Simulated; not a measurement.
# GeCl₂ (P-1)

Theory: DFT PBE+D3(BJ), scalar-relativistic, plane waves, PAW.

Cutoff 420 eV; k points 6×4×4 on the computed 6-atom cell (Γ-centred); Gaussian smearing, width 0.02 eV; no spin polarisation.

The structure is relaxed at this level of theory with its symmetry kept, and needn't be the ground state of this composition.

Space group P-1 (No. 2), triclinic, a = 4.335 Å, b = 6.135 Å, c = 6.638 Å, α = 78.9°, β = 78.0°, γ = 69.8°. Around Ge lie 3 Cl at 2.33–2.54 Å; Cl on its first site is surrounded by 1 Ge at 2.33 Å; Cl on its second site has 2 Ge at 2.45–2.54 Å.

```json
{
  "Volume per atom": "26.78 Å³",
  "Kohn–Sham band gap": "3.02 eV",
  "Orbital (Löwdin) character of the top 1 eV of the valence band": "Cl 3p 69 %, Ge 4s 21 %, Ge 4p 9 %",
  "Orbital (Löwdin) character of the lowest 1 eV of the conduction band": "Ge 4p 70 %, Cl 3p 18 %, unprojected 4 %",
  "Bader charge by site (e)": "Ge (2 in the cell) 1.12, Cl (2 in the cell) -0.57, Cl (2 in the cell) -0.54"
}
```

The cell was found from a structure generator's guess, not taken from experiment. Kohn–Sham gaps at this level usually fall short of measured ones. Löwdin shares on free-atom orbitals overweight diffuse shells in the empty bands.

Wall time of the runs with 6 atoms in the input, where recorded: PBE+D3(BJ) cell relaxation, 10 s; PBE+D3(BJ) single point, 33 s. They ran on 4 threads of Arm Neoverse V1. The times give a sense of scale, and aren't a controlled comparison. The hosts were shared, and the program was a development build.
